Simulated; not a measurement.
SbRh: pressure and energy less free atoms against volume per atom

Periodic Kohn-Sham DFT of a crystal at fixed atoms; pressure and stress are positive in compression; the energy is the free energy less that of spherical unpolarised free atoms; site moments are those in the method's own spheres, positive along +z. The results are calculated, by an electronic-structure code.

Cell of the first row (space group Fm-3m, No. 225):
```
CELL_PARAMETERS angstrom
0.00000 2.67530 2.67530
2.67530 0.00000 2.67530
2.67530 2.67530 0.00000
ATOMIC_POSITIONS crystal
Rh 0.00000 0.00000 0.00000
Sb 0.50000 0.50000 0.50000
```

Settings of every row: method all-electron LAPW; functional PBE; relativity scalar; k mesh 12x12x12; filling fermi-dirac; smearing width 0.08 eV; basis error target 0.25 meV/atom; nucleus gaussian.

Atom start moment: 0 on all atoms.

Limits: no spin-orbit coupling on heavy atoms; the cell comes from a prototype or a list of computed structures and needn't be the stable phase.

```csv
row,volume per atom (Å³),pressure (GPa),energy less free atoms (eV/atom)
1,19.148,5.612,-5.7791
2,19.547,?,?
3,19.946,-0.005,-5.7925
4,20.345,-2.345,-5.7896
5,20.744,-4.417,-5.7811
```

Question: what pressure and energy less free atoms should row 2 give?

Worked fit of pressure. Take u = (V_r/V)^(2/3) − 1 with V_r = 20.145 Å³ an atom, which is twice the finite (Eulerian) strain; such expansions in the strain, on which the Birch-Murnaghan equation of state is built, carry the rest volume and the bulk modulus. The shown rows have u = 0.03442, 0.00664, -0.00656, -0.01934. Least squares give pressure = −1.2085 + 177.476 × u + 600.63 × u² GPa; a straight line predicts inner rows, each left out in turn, worse (root mean square 0.27 against 0.0039 GPa). The rows lie off it by 0.000, -0.001, 0.002, -0.001. The pressure vanishes at u = 0.0067, or V = 19.95 Å³ an atom, and there the bulk modulus at fixed shape and fractions is B = −V dP/dV = (2/3)(1 + u) dP/du = 124 GPa. The withheld row has u = 0.02029, so the fit gives −1.2085 + 177.476 × (0.02029) + 600.63 × (0.02029)² = 2.640 GPa.

The calculation gave 2.634 GPa. The fit lies 0.006 GPa (0.06 % of the column's range) above it; its largest miss of a shown row is 0.002 GPa.

Worked fit of energy less free atoms. Take u = (V_r/V)^(2/3) − 1 with V_r = 20.145 Å³ an atom, which is twice the finite (Eulerian) strain; such expansions in the strain, on which the Birch-Murnaghan equation of state is built, carry the rest volume and the bulk modulus. The shown rows have u = 0.03442, 0.00664, -0.00656, -0.01934. Least squares give energy less free atoms = −5.79179 − 0.2212 × u + 17.135 × u² eV/atom; a straight line predicts inner rows, each left out in turn, worse (root mean square 0.0076 against 1.9e-06 eV/atom). All shown rows lie on it to the printed digit. Its lowest point lies at u = 0.0065, or V = 19.95 Å³ an atom, and the curvature there gives the bulk modulus at fixed shape and fractions, B = (4/9)(1 + u)² E″(u)/V = 124 GPa. The withheld row has u = 0.02029, so the fit gives −5.79179 − 0.2212 × (0.02029) + 17.135 × (0.02029)² = -5.7892 eV/atom.

The calculation gave -5.7893 eV/atom. The fit lies 0.0001 eV/atom (0.75 % of the column's range) above it, one unit of the last digit.

Run times: 5 timed runs behind this (inputs of 2 atoms) needed 8.7 to 11 s of wall time each (median 8.8 s), on one thread (processor not recorded). The program was a development build.
